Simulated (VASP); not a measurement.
Runs of VASP 6.6.1 on Rh. It takes space group Im-3m (No. 229, cubic). Conventional cell: a = 3.070 Å, b = 3.070 Å, c = 3.070 Å, α = 90.00°, β = 90.00°, γ = 90.00°. Rh (site symmetry m-3m) has 8 Rh at 2.66 Å as nearest neighbours. This isn't the form of Rh at room conditions, which is fcc.

```csv
task,level,spin,cell,cutoff (eV),gap on the mesh (eV),pressure (GPa)
relaxation of cell and atoms,PBE,off,relaxed from: cell and atoms relaxed from a first guess,600,none,0.0
single point,PBE,off,cell and atoms relaxed from a first guess,520,none,0.0
single point,r2SCAN,off,"functional r2scan, volume scaled by 0.96",520,none,5.3
single point,r2SCAN,off,as given,520,none,(a)
electric field gradients,PBE,"non-collinear, zero start, SOC",as given,520,-,0.4
```

Alike in all rows: potentials or basis VASP PAW PBE potentials, release 64 (Rh_pv); k mesh 16 × 16 × 16; smearing fermi-dirac 0.05 eV.

**Question.** Estimate the missing entries.

**Answer.** (a) -4.9.

Caveats: the PAW data sets were made with another functional, which shifts forces and pressure a little (some runs).

A k mesh can miss the band edges, and rows without SOC leave out spin-orbit coupling on Rh.

A gap of «none» marks a metal or a gap under the smearing width.

Cost: 5 timed runs behind this needed 11 to 68 s of wall time each (median 38 s), on one MPI rank of Intel Xeon 6975P-C (Granite Rapids). For example: PBE single point, 11 s; r2SCAN single point (2 runs), 34 to 38 s each; PBE cell relaxation, 43 s. The times give a sense of scale, and aren't a controlled comparison. The hosts were shared with other jobs, which can slow a run.
